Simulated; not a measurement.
The elements of this relaxed trial crystal are hidden behind letters.

```
lattice vectors (Å)
  -3.1310    3.3090    2.3856
   3.1310   -3.3090    2.3856
   3.1310    3.3090   -2.3856
fractional positions
X 0.5666 0.5666 0.0000
X 0.9116 0.4116 0.5000
Z 0.7814 0.5567 0.7752
Z 0.5672 0.3586 0.2086
Z 0.1501 0.3586 0.7914
Z 0.2446 0.7446 0.5000
Z 0.7814 0.0062 0.2248
```

Theory: DFT PBE, scalar-relativistic, plane waves, PAW. Plane waves to 420 eV, an 8×8×8 mesh through Γ for the 7-atom cell and 0.02 eV Gaussian smearing; no spin polarisation.

* Space group: Imm2 (No. 44)
* Conventional cell: a = 6.262 Å, b = 6.618 Å, c = 4.771 Å
* Volume per atom: 14.12 Å³
* Density: 3.05 g/cm³
* Formation energy: −2.305 eV/atom
* Gap on the 8×8×8 mesh of the 7-atom cell: 1.26 eV

Energies are uncorrected and count from the elements' standard states at the same level.

**Question.** X is a d-block element of period 4 and Z is a p-block element of period 2. Which elements are they?

**Answer.** X = V, Z = O, so the formula is V2O5. Density times volume gives a mean mass of 3.05 × 14.12/1.6605 = 25.9 u per atom, and this set has 26.0 u. V on its first site is surrounded by 4 O at 1.70–1.74 Å; V on its second site has 1 O at 1.59 Å, 2 O at 1.83 Å and 2 O at 1.95 Å; around O on a site of symmetry m lie 2 V at 1.74–1.83 Å; 2 more sites not described. Other sets within the hints have nearly the same mass, so mass alone doesn't settle it; this one was computed.

Kohn–Sham gaps at this level usually fall short of measured ones. No Hubbard U is applied to the 3d shell of V. This cell was reached by moving the atoms of another relaxed cell at random and relaxing again, last within the group found; it had no such test of its own.

Wall time of the runs with 7 atoms in the input, where recorded: PBE single point, 1.6 s; PBE cell relaxation, 44 s. They ran on one thread of AMD EPYC 9R45 (Zen 5). Launch command: `dft run input.yaml --threads 1 --pin off --max-ram 2560MiB --backend cpu --events-out ev --progress --plain --runs-dir out`. The times give a sense of scale, and aren't a controlled comparison. The hosts were shared, so the times are rough. The program was a development build.
